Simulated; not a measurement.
## What DFT gives for K2NaBP2

```yaml
crystal:
  lattice:
    - [0.01619, 5.01177, 0.03427]
    - [6.32097, -2.48556, -0.00665]
    - [-0.07349, 2.43464, -10.42955]
  atoms:
    - { symbol: B, position: [0.50985, 0.98972, 0.99586] }
    - { symbol: Na, position: [0.31515, 0.45623, 0.85461] }
    - { symbol: Na, position: [0.71401, 0.54264, 0.12527] }
    - { symbol: P, position: [0.43868, 0.30700, 0.37439] }
    - { symbol: P, position: [0.54638, 0.70112, 0.62838] }
    - { symbol: K, position: [0.02061, 0.84957, 0.82076] }
    - { symbol: K, position: [0.95646, 0.13438, 0.18605] }
    - { symbol: B, position: [0.51238, 0.48872, 0.48700] }
    - { symbol: P, position: [0.33079, 0.76796, 0.07983] }
    - { symbol: P, position: [0.66255, 0.22618, 0.91958] }
    - { symbol: K, position: [0.14588, 0.76264, 0.40997] }
    - { symbol: K, position: [0.85336, 0.24959, 0.58164] }
```

Single point with PBEsol, no spin polarisation. Cutoff 420 eV, PAW datasets, 4×3×2 (shifted by 0.5, 0, 0 steps) k mesh, fermi-dirac filling (width 0.1 eV).

(1) Is the cell too large or too small?

(2) Which atom feels the largest force, and which way?

(3) Metal or insulator? Give the gap.

(4) Is it stable against the elements?

Origin: a known structure type with other elements, at an estimated volume, so it need not be a known compound. Caveats: an odd or shifted mesh can miss the band edges, so this level's true gap may be smaller; atoms or cell far from equilibrium.

Answers

(1) The pressure is 0.9 GPa (compression positive), so with the atoms held at these fractions the cell would first expand; the forces are large, so a full relaxation may end otherwise. The principal stresses -1.2, -0.4, 4.4 GPa differ, so its shape would change too.

(2) The largest is on B8: 6.35 eV/Å, components (4.28, -0.07, -4.68). It makes 172° with the line to a nearest neighbour, P4 at 1.65 Å, pointing away from it.

(3) The gap on the k mesh is 1.89 eV; the mesh may miss the band edges, so the true gap of this level can be smaller.

(4) -0.28 eV an atom against the elements' usual phases (free molecules for gases, crystals otherwise, with no correction for O₂ or N₂), so it is bound against them; other compounds may still compete. Relaxing would lower it.

The run behind this (12 atoms in its input) took 32 s of wall time on one thread of Intel Xeon Platinum 8375C (Ice Lake). Launch command: `dft run input.yaml --threads 1 --pin off --max-ram 2560MiB --backend cpu --events-out ev --progress --plain --runs-dir out`. The host was shared, so the time is rough. The program was a development build.
